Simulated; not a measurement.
The system is CuO.

```
Cu O
1.0
     3.42205    0.00000    0.00000
     0.00000    3.42205    0.00000
     0.00000    0.00000    4.26046
Cu O
2 2
Direct
  0.00000 0.50000 0.00000
  0.50000 0.00000 0.50000
  0.00000 0.00000 0.25000
  0.00000 0.00000 0.75000
```

Measurements of this composition are mostly on another form, of space group No. 15.

- Program: an electronic-structure code
- Task: relaxation of cell and atoms
- Functional: LDA
- Potentials or basis: built-in PAW
- Cutoff: 420 eV (not typed: the program's choice for these potentials)
- k mesh: 8 × 8 × 6
- Occupations: fermi-dirac, width 0.05 eV
- Spin: no spin polarisation
- Hubbard terms: Cu d U = 4.5 eV

At the start: volume 12.47 Å³/atom.

Q: How do energy, volume and symmetry change on relaxing?

A: It ends after 13 steps and the volume is 10.39 Å³/atom (-16.7 %); space group P4_2/mmc (No. 131, to 0.05 Å).

The path:
| step | energy change (eV) | largest force (eV/Å) | volume (Å³) |
| --- | --- | --- | --- |
| 1 | 0.0000 | 0.0000 | 49.89 |
| 2 | -0.6470 | 0.0000 | 47.82 |
| 3 | -1.1252 | 0.0000 | 43.74 |
| 4 | -1.3703 | 0.0000 | 43.30 |
| 5 | -1.4871 | 0.0000 | 40.97 |
| 6 | -1.4886 | 0.0000 | 41.67 |
| 7 | -1.4888 | 0.0000 | 41.63 |
| 8 | -1.5458 | 0.0000 | 41.63 |
| 9 | -1.5624 | 0.0000 | 41.54 |
| 10 | -1.5635 | 0.0000 | 41.58 |
| 11 | -1.5646 | 0.0000 | 41.58 |
| 12 | -1.5649 | 0.0000 | 41.55 |
| 13 | -1.5646 | 0.0000 | 41.55 |

Final structure:
```
CELL_PARAMETERS angstrom
2.86163 0.00000 0.00000
0.00000 2.86163 0.00000
0.00000 0.00000 5.07391
ATOMIC_POSITIONS crystal
Cu 0.00000 0.50000 0.00000
Cu 0.50000 0.00000 0.50000
O 0.00000 0.00000 0.25000
O 0.00000 0.00000 0.75000
```

Caveat: the electronic state changed during the relaxation; the volume moved by over 15 %; the plane-wave basis is chosen anew once the cell has moved, so the energies of steps on either side of that aren't comparable; the pressure holds a Pulay correction of +0.9 GPa for the finite cutoff; the run has no spin polarisation; U without spin polarisation on a metal has little footing; the PAW data sets come from PBE, with cores solved anew for the run's functional, which leaves a small shift of forces and pressure.

Time and hardware: the LDA+U cell relaxation behind this (4 atoms in its input) took 40 s on 2 threads of Arm Neoverse V1, with a peak memory of 0.41 GiB. Command: `dft run input.yaml --threads 2 --pin off --max-ram 5632MiB --backend cpu --events-out ev --progress --plain --runs-dir out`. The host was shared with other jobs. The program was a development build.
